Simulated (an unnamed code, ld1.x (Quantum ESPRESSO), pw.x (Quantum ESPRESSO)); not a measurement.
From atom to crystal: PAW potential for vanadium (V)

- Element: V
- Generator: ld1.x (Quantum ESPRESSO) 7.5
- Type: PAW
- Functional: PBE
- Relativity: scalar-relativistic
- Frozen core: [Ne] 3s2
- Valence charge: 11
- Reference configuration: 3p6 3d3.5 4s1.5 4p0
- Partial waves: 4s (bound): rcut 2.00, rcutus 2.70 bohr; 4s channel at 2.95 Ry: rcut 2.00, rcutus 2.70 bohr; 3p (bound): rcut 1.40, rcutus 1.75 bohr; 4p (bound, empty): rcut 1.40, rcutus 1.75 bohr; 3d (bound): rcut 1.25, rcutus 1.60 bohr; 3d channel at 0.3 Ry: rcut 1.25, rcutus 1.60 bohr
- Local potential: all-electron potential smoothed inside 1.74 bohr (lloc = -1)
- Core correction: Bessel-smoothed model core inside 1.50 bohr
- Augmentation charge: BESSEL, radius 1.00 bohr

Crystal test: bcc V in pw.x 7.5, no spin, 15³ k-points, Fermi–Dirac smearing 0.01 Ry, cutoffs 85/680 Ry. The reference is all-electron LAPW (unnamed code) with the same functional, mesh and smearing; V0 and B0 come from Birch–Murnaghan fits to the pressures at five volumes. Errors are pseudo minus all-electron; Δ is the rms difference of the E(V) curves that follow from these fits, minima aligned, over ±6 % about the mean V0. Mesh and smearing are coarse, so the numbers serve the comparison and aren't converged zero-temperature values; the lattice is a test structure that the element need not adopt.

All-electron: a0 = 3.000 Å (V0 = 13.50 Å³/atom), B0 = 179.4 GPa.

Task: How far does the potential miss the all-electron equation of state?

Result: mean pressure error (GPa): -0.32; a0 (Å): 2.998; a0 error (%): -0.06; B0 error (%): +1.7; Δ (meV/atom): 1.0. The largest radius (2.70 bohr) exceeds half the bond length (2.45 bohr), so the spheres overlap, which is one possible source of error among others. Atomic configuration tests: 2 of 7 tests not solved or not reliable. The logarithmic derivative shows an extra or strongly shifted pseudo pole above the reference energy (s near 0.99 Ry).

| V (Å³/atom) | P all-electron (GPa) | P pseudo (GPa) |
| --- | --- | --- |
| 12.758 | 11.27 | 11.06 |
| 13.093 | 5.78 | 5.50 |
| 13.429 | 0.92 | 0.59 |
| 13.765 | -3.39 | -3.77 |
| 14.100 | -7.21 | -7.61 |

Task: At the middle volume, how do free energy and pressure move when the wave cutoff is lowered (ecutrho held at 680 Ry)?

Result:

| cutoff (Ry) | shift of F (meV/atom) | shift of P (GPa) |
| --- | --- | --- |
| 38 | +165.9 | -12.97 |
| 51 | +39.0 | -0.47 |
| 68 | +4.4 | -0.48 |

The run at the middle volume (120 k-points, 14 iterations) took about 37 s on one core of a shared host (Intel(R) Xeon(R) Platinum 8488C, 192 threads, 744 GiB, load 34).
